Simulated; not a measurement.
**BeH2: stable or not**

The cell was found from a structure generator's guess, not taken from experiment.

Level of theory: DFT PBE, scalar-relativistic, plane waves, PAW. The final run on the 24-atom cell used 420 eV, a Γ-centred 6×6×6 mesh, 0.02 eV smearing and no spin polarisation.

```xyz
24
Lattice="-3.6481 3.6481 3.6481 3.6481 -3.6481 3.6481 3.6481 3.6481 -3.6481" Properties=species:S:1:pos:R:3 pbc="T T T"
Be    0.8008    0.8008    0.8008
Be   -0.8008    2.8474    0.8008
Be    0.8008   -0.8008    2.8474
Be    2.8474    0.8008   -0.8008
Be    2.8474    2.8474    2.8474
Be    0.8008    4.4489   -0.8008
Be   -0.8008    0.8008    4.4489
Be    4.4489   -0.8008    0.8008
H     0.0000    1.8241    1.4231
H     1.4231    0.0000    1.8241
H     1.8241    1.4231    0.0000
H     0.0000    0.0000    0.0000
H     1.8241   -1.4231    3.6481
H    -1.4231    3.6481    1.8241
H     0.0000    3.6481    0.0000
H     3.6481    1.8241   -1.4231
H     0.0000    0.0000    3.6481
H     3.6481    0.0000    0.0000
H     3.6481    1.8241    2.2250
H     2.2250    3.6481    1.8241
H     1.8241    2.2250    3.6481
H     1.8241    5.0712    0.0000
H     5.0712    0.0000    1.8241
H     0.0000    1.8241    5.0712
```

The zero of energy is the elements' standard structures at the same level (H₂ as a molecule); no fitted shifts are applied.

**Question.** These tests were run: energy against the elements; random kick, then relaxation without symmetry; phonons at Γ. What do they show?

**Answer.**

| test | result |
| --- | --- |
| energy against the elements | −0.017 eV/atom |
| random kick, then relaxation without symmetry | returns |
| phonons at Γ | lowest optical mode 131 cm⁻¹ |

It fails none of these tests outright. Whether a mixture of other phases lies lower isn't tested here. Phonons away from Γ weren't computed. Undecided within the accuracy: energy against the elements.

With hydrogen, zero-point motion can shift formation energies by some tens of meV/atom. The kick test ran on a coarse mesh. The run for the phonons used a 6×6×6 k mesh. Another cell of BeH2 relaxed alike, in I-43m, lies 25 meV/atom lower, so this cell isn't the stable form at this level.

Wall time of the runs, where recorded: PBE single point (24 atoms), 3.3 s; PBE cell relaxation (3 runs, 18 to 24 atoms), 8.8 to 21 s each; PBE phonon run, 4.2 min. They ran on one thread of AMD EPYC 9R14 (Zen 4) or Arm Neoverse V1. Launch command: `dft run input.yaml --threads 1 --pin off --max-ram 2560MiB --backend cpu --events-out ev --progress --plain --runs-dir out`. This isn't a like-for-like benchmark. The hosts were shared with other jobs. The program was a development build.
